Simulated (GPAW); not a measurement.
CuO:

```
CELL_PARAMETERS angstrom
2.83633 0.00000 0.00000
-1.41816 2.45633 0.00000
0.00000 0.00000 2.76811
ATOMIC_POSITIONS crystal
Cu 0.00000 0.00000 0.00000
O 0.66667 0.33333 0.50000
```

Measurements of this composition are mostly on another form, of space group No. 15.

Base run:

| Item | Value |
| --- | --- |
| Program | GPAW 26.7.0 |
| Functional | LDA |
| Potentials or basis | the program's PAW data sets (release 1.2.1) made for this functional |
| Cutoff | 800 eV |
| Basis | pw |
| k mesh | 8 × 8 × 7 |
| Occupations | fermi-dirac, width 0.05 eV |
| Spin | no spin polarisation |

Its results: pressure -15.4 GPa.

Q: The run is repeated on the same cell with these changes: functional from LDA to revPBE. What comes out?

A: Pressure 5.1 GPa.

revPBE binds less tightly than LDA, so the same cell stands under more pressure.

Caveats: an odd number of electrons without spin polarisation forces a metal; a magnetic or distorted state may lie lower; the run has no spin polarisation.

Not every run made on this cell is shown here.

Wall-clock times with 2 atoms in the input: revPBE band structure, 42 s; LDA band structure, 42 s. They ran on one thread of Intel Xeon Platinum 8259CL (Skylake/Cascade Lake). This isn't a like-for-like benchmark. The hosts were shared, so the times are rough.
